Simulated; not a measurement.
This WCl5 structure is the end of a relaxation. The cell was found from a structure generator's guess, not taken from experiment.

Level of theory: DFT PBE, scalar-relativistic, plane waves, PAW. Cutoff 420 eV, Γ-centred mesh, Gaussian smearing, collinear spin.

```
W Cl
1.0
    -3.98868    3.98868    3.78239
     3.98868   -3.98868    3.78239
     3.98868    3.98868   -3.78239
W Cl
1 5
Direct
  0.11149 0.11149 0.00000
  0.25550 0.46821 0.32675
  0.14146 0.92875 0.67325
  0.46821 0.14146 0.21271
  0.92875 0.25550 0.78729
  0.82199 0.82199 0.00000
```

The zero of energy is the elements' standard structures at the same level (Cl₂ as a molecule); no fitted shifts are applied.

(1) Find its symmetry and describe it.

(2) How far does it lie from the elements in energy?

(3) Is it a metal?

(4) Which magnetic moments does it keep?

Results:

(1) I4 (No. 79). Conventional cell: a = 7.977 Å, c = 7.565 Å. W is surrounded by 5 Cl at 2.19–2.30 Å; Cl on a site of symmetry 1 has 1 W at 2.30 Å; Cl on a site of symmetry 4 has 1 W at 2.19 Å.

(2) −0.851 eV/atom.

(3) No, the gap on the 8×8×8 mesh is 0.39 eV.

(4) 0.17 μB per atom net, the space between the atoms included; by site: W 0.5 μB.

The last run used collinear spin, an 8×8×8 mesh for its 6-atom cell and Gaussian smearing of 0.02 eV. No dispersion correction is applied, so the spacing and binding between layers, chains or molecules are poorly described. Spin–orbit coupling, which can matter for W, is left out. Kohn–Sham gaps at this level usually fall short of measured ones. Another magnetic order may lie lower. Small gaps are read on the mesh alone, and bands can cross between its points. Symmetry constrained the relaxation, so the result can be a saddle point. Another cell of the same search, in P-1, lies 47 meV/atom lower, so this cell isn't the stable form at this level.

Wall-clock times, where recorded: PBE single point (6 atoms), 26 s on one thread; PBE cell relaxation (4 runs, 6 to 12 atoms), 54 s to 13 min each on 1 to 4 threads. They ran on Intel Xeon at 2.7 GHz. Launch command of the longest: `dft run input.yaml --threads 1 --pin off --max-ram 2560MiB --backend cpu --events-out ev --progress --plain --runs-dir out`. This isn't a like-for-like benchmark. The hosts were shared, and the program was a development build.
